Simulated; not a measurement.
**Fe, fcc: geometry optimisation**

Theory: DFT, BLYP, plane waves (420 eV) with PAW, scalar-relativistic. The PAW files were generated under PBE, with cores re-solved for the functional.

k-point mesh 15×15×15, Fermi-Dirac smearing 0.05 eV, starting moments 2.50 μB. Cell and atoms relax.

Starting structure:

```yaml
crystal:
  lattice:
    - [0.0, 1.8057818448, 1.8057818448]
    - [1.8057818448, 0.0, 1.8057818448]
    - [1.8057818448, 1.8057818448, 0.0]
  atoms:
    - { symbol: Fe, position: [0.0, 0.0, 0.0], spin: 2.5 }
hamiltonian:
  xc: blyp
  pseudopotentials:
    kind: paw
    paw:
      Fe: "pseudopotentials/Fe.paw"
basis:
  ecutwfc: 420
  fft_grid_basis: typed
kpoints:
  mp_grid: { grid: [15, 15, 15], shift: [0, 0, 0] }
magnetization:
  spin_polarized: true
scf:
  occupations: { method: fermi_dirac, width: 0.05 }
relax:
  max_steps: 60
  f_tol: 0.01
  cell: {}
```

What cell does the relaxation end in?

Fm-3m (spin ignored) with a = 3.691 Å; 12.57 Å³ per atom against 11.78 at the start (6.8 %).

How much energy does the relaxation gain?

25.0 meV per atom.

Path of the relaxation (the plane waves are chosen anew near the end, which can shift the energy a little):

```json
{"step": "0", "E − E(final) (meV/atom)": "25.00", "V (Å³/atom)": "11.777", "P (GPa)": "9.52", "max force (eV/Å)": "0.000"}
{"step": "1", "E − E(final) (meV/atom)": "7.34", "V (Å³/atom)": "12.161", "P (GPa)": "5.30", "max force (eV/Å)": "0.000"}
{"step": "2", "E − E(final) (meV/atom)": "1.81", "V (Å³/atom)": "12.681", "P (GPa)": "-1.60", "max force (eV/Å)": "0.000"}
{"step": "3", "E − E(final) (meV/atom)": "1.09", "V (Å³/atom)": "12.557", "P (GPa)": "0.01", "max force (eV/Å)": "0.000"}
{"step": "4", "E − E(final) (meV/atom)": "0.01", "V (Å³/atom)": "12.557", "P (GPa)": "0.22", "max force (eV/Å)": "0.000"}
{"step": "5", "E − E(final) (meV/atom)": "0.01", "V (Å³/atom)": "12.573", "P (GPa)": "0.00", "max force (eV/Å)": "0.000"}
{"step": "6", "E − E(final) (meV/atom)": "0.00", "V (Å³/atom)": "12.573", "P (GPa)": "0.00", "max force (eV/Å)": "0.000"}
```

Which magnetic state does it end in?

ferromagnetic, net 2.61 μB per atom; moments 2.66 μB.

The BLYP relaxation behind this needed 13 s of wall time on 2 threads of Arm Neoverse V1. The command was `dft run input.yaml --threads 2 --pin off --max-ram 5120MiB --backend cpu --events-out ev --progress --plain --runs-dir out`. The host was shared, so the time is rough. The program was a development build.
